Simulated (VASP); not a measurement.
# ZnAu: kinetic-energy density

ZnAu, Pm-3m (no. 221), 2 atoms in the cell. PBE; PAW potentials Au, Zn (PBE set).

## Input

INCAR:
```
SYSTEM = ZnAu
PREC = Accurate
ENCUT = 520
EDIFF = 1E-7
ISMEAR = 1
SIGMA = 0.1
LREAL = .FALSE.
LASPH = .TRUE.
ALGO = Normal
NELM = 100
ISIF = 2
LWAVE = .FALSE.
LCHARG = .TRUE.
LTAU = .TRUE.
```

KPOINTS:
```
k-points
0
Gamma
  7 7 7
```

POSCAR:
```
ZnAu
1.0
    3.1470000000      0.0000000000      0.0000000000
    0.0000000000      3.1470000000      0.0000000000
    0.0000000000      0.0000000000      3.1470000000
Au Zn
1 1
Direct
    0.0000000000      0.0000000000      0.0000000000
    0.5000000000      0.5000000000      0.5000000000
```

Commands:
```
cat potpaw_PBE.64/Au/POTCAR potpaw_PBE.64/Zn/POTCAR > POTCAR
mpirun -np 1 vasp_std > vasp.out
```

## Result

- Kinetic energy of the pseudo orbitals (eV): 335.37

VASP 6.6.1 took 4.8 s on 1 core (Intel Xeon Platinum 8488C (Sapphire Rapids)), a shared host.
